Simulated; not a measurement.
# NaScSe2 (NaFeO2 type): other levels of theory at one geometry

An exercise on one series of results from a longer session: the logs are not shown, and one member is left open.

Program: an electronic-structure code. Level of theory: DFT at several levels, plane waves, PAW. These are calculated values, not measurements.

3 further runs of the same task are left out: 3 that didn't finish.

## The system as given

The structure is trigonal, space group R-3m (No. 166). The conventional cell has a = 3.941 Å, b = 3.941 Å, c = 20.885 Å, α = 90.00°, β = 90.00°, γ = 120.00°. Around Na (site symmetry -3m) lie 6 Se at 3.01 Å. Around Sc (site symmetry -3m) lie 6 Se at 2.73 Å. Se (site symmetry 3m) is surrounded by 3 Sc at 2.73 Å and 3 Na at 3.01 Å.

Structure file:

```xyz
4
Lattice="1.9703 1.1376 6.9617 -1.9703 1.1376 6.9617 0.0000 -2.2752 6.9617" Properties=species:S:1:pos:R:3 pbc="T T T"
Na    0.0000    0.0000   10.4426
Sc    0.0000    0.0000    0.0000
Se    0.0000    0.0000    5.4446
Se    0.0000    0.0000   15.4405
```

An earlier run at PBE left this cell at 23.406 Å³/atom and 0.00 GPa (10×10×10 mesh), gap on the mesh 1.29 eV.

Levels to run: PBE+SOC; r²SCAN; PBEsol; LDA; HSE06. Hardware: 2 threads of Arm Neoverse V2, shared host.

Set-up of the first run:

input.yaml reads:

```yaml
crystal:
  lattice:
    - [1.9703425531, 1.1375778034, 6.9617117481]
    - [-1.9703425531, 1.1375778034, 6.9617117481]
    - [0.0, -2.2751556069, 6.9617117481]
  atoms:
    - { symbol: Na, position: [0.5, 0.5, 0.5] }
    - { symbol: Sc, position: [0.0, 0.0, 0.0] }
    - { symbol: Se, position: [0.2606927287, 0.2606927287, 0.2606927287] }
    - { symbol: Se, position: [0.7393072713, 0.7393072713, 0.7393072713] }
basis:
  ecutwfc: 420
  ecutrho_ratio: 4
kpoints:
  mp_grid: { grid: [10, 10, 10] }
hamiltonian:
  xc: pbe
scf:
  occupations: { method: gaussian, width: 0.05 }
output:
  forces: true
  stress: true
  eigenvalues: true
  populations: true
  dos: { projected: true, de: 0.02 }
  write_density: true
  write_potential: true
  elf: true
  volumetric_format: npy
magnetization:
  noncollinear: true
  spin_orbit: true
```

Run with:

```
$ dft run input.yaml --threads 2 --pin off --max-ram 2662MiB --backend cpu --events-out ev --progress --plain --runs-dir out
```

Steps of the session up to this table: PBE+SOC; r²SCAN; PBEsol; LDA; HSE06.

One table of the session follows, with a row left open; its other results are not shown here.

```
  level  gap on the mesh (eV)  pressure (GPa)
    PBE                  1.29             0.0
    LDA                  1.17            -4.3
 PBEsol                     ?               ?
PBE+SOC                  1.15             0.0
 r²SCAN                  1.67            -0.9
  HSE06                  2.23            -0.9
```

Estimate the missing values for PBEsol.

**Answer.** gap on the mesh (eV): 1.23; pressure (GPa): -2.2. In the column «gap on the mesh (eV)» it lies between LDA (1.17) and PBE (1.29).

The pressure runs from -4.3 GPa (LDA) to 0.0 GPa (PBE+SOC); a negative pressure means that level wants a smaller cell, a positive one a larger cell. The gap is widest with HSE06 (2.23 eV) and narrowest with PBE+SOC (1.15 eV). Total energies of different levels have different zeros and can't be compared.

To keep in mind: Warnings in the runs' records: stress scf threshold loose, stress exchange threshold loose.

Wall times with 4 atoms in the input: LDA single point, 9.5 s; PBEsol single point, 9.8 s; r2SCAN single point, 29 s; PBE single point, 52 s; PBE single point with spin-orbit coupling, 93 s; HSE06 single point, 2.3 min. They ran on 2 threads of Arm Neoverse V2. This isn't a like-for-like benchmark. The machines were shared, and the program was a development build.
